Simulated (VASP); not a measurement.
# VASP 6.6.1, PBE single-point calculation, GaP (wurtzite)

INCAR

```
ISIF = 2
ENCUT = 520
NBANDS = 26
EDIFF = 1E-7
LREAL = .FALSE.
NSW = 0
LCHARG = .TRUE.
GGA = PE
PREC = Accurate
LWAVE = .FALSE.
LASPH = .TRUE.
NELM = 120
LELF = .TRUE.
IBRION = -1
ISMEAR = -1
SIGMA = 0.02
```

KPOINTS

```
KPOINTS created by Atomic Simulation Environment
0
Gamma
12 12 4
0 0 0
```

KPOINTS_OPT

```
special points
6
Reciprocal
0.0000000000 0.0000000000 0.0000000000 1
0.5000000000 0.0000000000 0.0000000000 1
0.3333333333 0.3333333333 0.0000000000 1
0.0000000000 0.0000000000 0.5000000000 1
0.5000000000 0.0000000000 0.5000000000 1
0.3333333333 0.3333333333 0.5000000000 1
```

POSCAR

```
Ga P
 1.0000000000000000
     3.8421141792402311    0.0000000000000000    0.0000000000000000
    -1.9210570896201156    3.3273684834624380   -0.0000000000000000
     0.0000000000000000    0.0000000000000000    6.3369870889289253
 Ga  P
   2   2
Cartesian
  0.0000000000000001  2.2182456556416250  0.0037439748074024
  1.9210570896201156  1.1091228278208125  3.1722375192718659
  0.0000000000000001  2.2182456556416250  2.3726261835409441
  1.9210570896201156  1.1091228278208125  5.5411197280054081
```

VASP ran with the recommended PBE PAW datasets (36 valence electrons in the cell).

Command

```
mpirun -np 1 vasp_std
```

OSZICAR

```
N       E                     dE             d eps       ncg     rms          rms(c)
DAV:   1     0.248686472721E+03    0.24869E+03   -0.17306E+04  2988   0.206E+03
DAV:   2     0.104800552296E+02   -0.23821E+03   -0.22867E+03  3164   0.449E+02
DAV:   3    -0.177843821589E+02   -0.28264E+02   -0.27897E+02  3710   0.123E+02
DAV:   4    -0.187204925503E+02   -0.93611E+00   -0.93312E+00  3538   0.229E+01
DAV:   5    -0.187455895731E+02   -0.25097E-01   -0.25074E-01  3978   0.346E+00    0.604E+00
DAV:   6    -0.182498659139E+02    0.49572E+00   -0.87040E-01  4192   0.130E+01    0.369E+00
DAV:   7    -0.182001445311E+02    0.49721E-01   -0.39795E-01  3454   0.320E+00    0.154E+00
DAV:   8    -0.182015052660E+02   -0.13607E-02   -0.72061E-02  3624   0.342E+00    0.178E-01
DAV:   9    -0.182005756048E+02    0.92966E-03   -0.11178E-02  3746   0.189E+00    0.633E-02
DAV:  10    -0.182008121409E+02   -0.23654E-03   -0.13827E-03  3686   0.323E-01    0.371E-02
DAV:  11    -0.182009584683E+02   -0.14633E-03   -0.25960E-04  3440   0.878E-02    0.308E-02
DAV:  12    -0.182009604186E+02   -0.19502E-05   -0.11973E-05  4178   0.470E-02    0.189E-02
DAV:  13    -0.182009594770E+02    0.94155E-06   -0.49567E-06  3998   0.245E-02    0.631E-03
DAV:  14    -0.182009599017E+02   -0.42471E-06   -0.16440E-06  3860   0.111E-02    0.300E-03
DAV:  15    -0.182009598694E+02    0.32356E-07   -0.19502E-07  2466   0.486E-03
   1 F= -.18200960E+02 E0= -.18200960E+02  d E =-.942749E-11
       N       E                     dE             ncg
DAV:   1     0.458872152821E+04   -0.50666E+04      314
DAV:   2     0.316461056041E+04   -0.14241E+04      352
DAV:   3     0.299406170971E+04   -0.17055E+03      398
DAV:   4     0.298853576878E+04   -0.55259E+01      348
DAV:   5     0.298836673300E+04   -0.16904E+00      422
DAV:   6     0.298835870056E+04   -0.80324E-02      428
DAV:   7     0.298835865416E+04   -0.46398E-04      442
DAV:   8     0.298835865329E+04   -0.87496E-06      438
DAV:   9     0.298835865328E+04   -0.64756E-08      282
```

From OUTCAR

```
k-points           NKPTS =     57   k-points in BZ     NKDIM =     57   number of bands    NBANDS=     26

   NELECT =      36.0000    total number of electrons

   dimension x,y,z NGX =    30 NGY =   30 NGZ =   48
   dimension x,y,z NGXF=    60 NGYF=   60 NGZF=   96

  energy-cutoff  :      520.00
  volume of cell :       81.01
      direct lattice vectors                 reciprocal lattice vectors
     3.842114179  0.000000000  0.000000000     0.260273369  0.150268899  0.000000000
    -1.921057090  3.327368483  0.000000000     0.000000000  0.300537799  0.000000000
     0.000000000  0.000000000  6.336987089     0.000000000  0.000000000  0.157803699

 k-points in reciprocal lattice and weights: KPOINTS created by Atomic Simulation Env
   0.00000000  0.00000000  0.00000000       0.002
   0.08333333  0.00000000  0.00000000       0.010
   0.16666667 -0.00000000  0.00000000       0.010
   0.25000000  0.00000000  0.00000000       0.010
   0.33333333 -0.00000000  0.00000000       0.010
   0.41666667  0.00000000  0.00000000       0.010
   0.50000000  0.00000000  0.00000000       0.005
   0.08333333  0.08333333  0.00000000       0.010
   ...

 E-fermi :   5.1365

 k-point     1 :       0.0000    0.0000    0.0000
  band No.  band energies     occupation
      1      -9.9900      2.00000
      2      -9.9082      2.00000
      3      -9.9037      2.00000
      4      -9.9037      2.00000
      5      -9.8894      2.00000
      6      -9.8894      2.00000
      7      -9.8185      2.00000
      8      -9.8185      2.00000
      9      -9.7984      2.00000
     10      -9.7984      2.00000
     11      -7.8533      2.00000
     12      -5.8054      2.00000
     13      -2.0015      2.00000
     14       3.5063      2.00000
     15       3.5063      2.00000
     16       4.5589      2.00000
     17       4.7453      2.00000
     18       4.7453      2.00000
     19       6.1150      0.00000
     20       6.5759      0.00000
     21       8.3995      0.00000
     22       8.3995      0.00000
     23       8.7710      0.00000
     24      10.2640      0.00000
     25      10.2640      0.00000
     26      12.6743      0.00000

 k-point     2 :       0.0833    0.0000    0.0000
  band No.  band energies     occupation
      1      -9.9920      2.00000
      2      -9.9111      2.00000
      3      -9.9055      2.00000
      4      -9.9015      2.00000
      5      -9.8868      2.00000
      6      -9.8866      2.00000
      7      -9.8196      2.00000
      8      -9.8184      2.00000
      9      -9.8001      2.00000
     10      -9.7978      2.00000
     11      -7.7721      2.00000
     12      -5.7394      2.00000
     13      -1.9557      2.00000
     14       2.8703      2.00000
     15       3.3545      2.00000
     16       4.0517      2.00000
     17       4.4705      2.00000
     18       4.6487      2.00000
     19       6.6495      0.00000
     20       7.0241      0.00000
     21       8.3159      0.00000
     22       8.5795      0.00000
     23       8.9838      0.00000
     24      10.2331      0.00000
     25      10.5468      0.00000
     26      12.0776      0.00000

 k-point     3 :       0.1667   -0.0000    0.0000
  band No.  band energies     occupation
      1      -9.9979      2.00000
      2      -9.9286      2.00000
      3      -9.9002      2.00000
      4      -9.8958      2.00000
      5      -9.8795      2.00000
      6      -9.8791      2.00000
      7      -9.8226      2.00000
      8      -9.8174      2.00000
      9      -9.8045      2.00000
     10      -9.7959      2.00000
     11      -7.5338      2.00000
     12      -5.5496      2.00000
     13      -1.8418      2.00000
     14       1.7576      2.00000
     15       2.8418      2.00000
     16       3.0021      2.00000
     17       4.1799      2.00000
     18       4.3925      2.00000
     19       6.9827      0.00000
     20       7.5666      0.00000
     21       8.7187      0.00000
     22       8.9972      0.00000
     23       9.1915      0.00000
     24      10.6617      0.00000
     25      11.2490      0.00000
     26      11.3026      0.00000

 k-point     4 :       0.2500    0.0000    0.0000
  band No.  band energies     occupation
      1     -10.0062      2.00000
      2      -9.9511      2.00000
      3      -9.8936      2.00000
      4      -9.8893      2.00000
      5      -9.8692      2.00000
      6      -9.8689      2.00000
      7      -9.8266      2.00000
      8      -9.8144      2.00000
      9      -9.8101      2.00000
     10      -9.7934      2.00000
     11      -7.1538      2.00000
     12      -5.2670      2.00000
     13      -1.7558      2.00000
     14       0.7931      2.00000
     15       1.5998      2.00000
     16       2.6117      2.00000
     17       3.6999      2.00000
     18       4.0747      2.00000
     19       6.7574      0.00000
     20       7.7954      0.00000
     21       9.0451      0.00000
     22       9.3407      0.00000
     23       9.4470      0.00000
     24      11.0577      0.00000
     25      11.9602      0.00000
     26      12.3785      0.00000

 k-point     5 :       0.3333   -0.0000    0.0000
  band No.  band energies     occupation
      1     -10.0146      2.00000
      2      -9.9724      2.00000
      3      -9.8875      2.00000
      4      -9.8844      2.00000
      5      -9.8599      2.00000
      6      -9.8583      2.00000
      7      -9.8307      2.00000
      8      -9.8150      2.00000
      9      -9.8094      2.00000
     10      -9.7904      2.00000
     11      -6.6643      2.00000
     12      -4.9753      2.00000
     13      -1.8706      2.00000
     14       0.2697      2.00000
     15       0.5189      2.00000
     16       2.2850      2.00000
     17       3.1041      2.00000
     18       3.7921      2.00000
     19       6.5076      0.00000
     20       7.7693      0.00000
     21       8.8269      0.00000
     22       9.4339      0.00000
     23       9.7210      0.00000
     24      11.8316      0.00000
     25      12.2821      0.00000
     26      13.3695      0.00000

 k-point     6 :       0.4167    0.0000    0.0000
  band No.  band energies     occupation
      1     -10.0204      2.00000
      2      -9.9875      2.00000
      3      -9.8835      2.00000
      4      -9.8818      2.00000
      5      -9.8536      2.00000
      6      -9.8506      2.00000
      7      -9.8341      2.00000
      8      -9.8179      2.00000
      9      -9.8045      2.00000
     10      -9.7879      2.00000
     11      -6.1459      2.00000
     12      -4.8440      2.00000
     13      -2.0649      2.00000
     14      -0.5094      2.00000
     15       0.4279      2.00000
     16       2.0734      2.00000
     17       2.5405      2.00000
     18       3.6036      2.00000
     19       6.3354      0.00000
     20       7.6617      0.00000
     21       8.6201      0.00000
     22       9.4029      0.00000
     23      10.1745      0.00000
     24      11.5508      0.00000
     25      12.7390      0.00000
     26      14.1777      0.00000

 k-point     7 :       0.5000    0.0000    0.0000
  band No.  band energies     occupation
      1     -10.0224      2.00000
      2      -9.9931      2.00000
      3      -9.8821      2.00000
      4      -9.8811      2.00000
      5      -9.8514      2.00000
      6      -9.8476      2.00000
      7      -9.8356      2.00000
      8      -9.8188      2.00000
      9      -9.8024      2.00000
     10      -9.7868      2.00000
     11      -5.8608      2.00000
     12      -4.8899      2.00000
     13      -2.0749      2.00000
     14      -0.9285      2.00000
     15       0.5471      2.00000
     16       2.0005      2.00000
     17       2.2757      2.00000
     18       3.5380      2.00000
     19       6.2733      0.00000
     20       7.6130      0.00000
     21       8.5449      0.00000
     22       9.3795      0.00000
     23      10.5962      0.00000
     24      11.1325      0.00000
     25      12.8298      0.00000
     26      14.3335      0.00000

 k-point     8 :       0.0833    0.0833    0.0000
  band No.  band energies     occupation
      1      -9.9959      2.00000
      2      -9.9231      2.00000
      3      -9.9018      2.00000
      4      -9.8976      2.00000
      5      -9.8821      2.00000
      6      -9.8814      2.00000
      7      -9.8212      2.00000
      8      -9.8183      2.00000
      9      -9.8028      2.00000
     10      -9.7968      2.00000
     11      -7.6123      2.00000
     12      -5.6114      2.00000
     13      -1.8751      2.00000
     14       2.1036      2.00000
     15       2.9410      2.00000
     16       3.2970      2.00000
     17       4.2891      2.00000
     18       4.4057      2.00000
     19       7.2244      0.00000
     20       7.4120      0.00000
     21       8.2298      0.00000
     22       8.9895      0.00000
     23       9.3300      0.00000
     24      10.1810      0.00000
     25      11.1576      0.00000
     26      11.6181      0.00000

 ...

  Total        1.2263386      1.2263386      1.1802274      0.0000000      0.0000000     -0.0000000
  in kB       24.2530848     24.2530848     23.3411522      0.0000000      0.0000000     -0.0000000
  external PRESSURE =      23.9491072 kB  Pullay stress =       0.0000000 kB

 POSITION                                       TOTAL-FORCE (eV/Angst)
 -----------------------------------------------------------------------------------
      0.00000      2.21825      0.00374         0.000000     -0.000000      0.001850
      1.92106      1.10912      3.17224        -0.000000      0.000000      0.001850
      0.00000      2.21825      2.37263         0.000000      0.000000     -0.001850
      1.92106      1.10912      5.54112         0.000000      0.000000     -0.001850
 -----------------------------------------------------------------------------------
    total drift:                               -0.000000     -0.000000     -0.000530

  FREE ENERGIE OF THE ION-ELECTRON SYSTEM (eV)
  ---------------------------------------------------
  free  energy   TOTEN  =       -18.2009598694 eV

  energy  without entropy=      -18.2009598694  energy(sigma->0) =      -18.20095987
```

* gap between bands v and c: 1.37 eV
* least direct gap: 1.37 eV
* pressure: 2.4 GPa

Band v is the last that the valence electrons fill when counted band by band, and c is the next.

The run took about 2.2 min on one core of a shared host (Intel Xeon Platinum 8488C) and held 0.3 GiB at most.
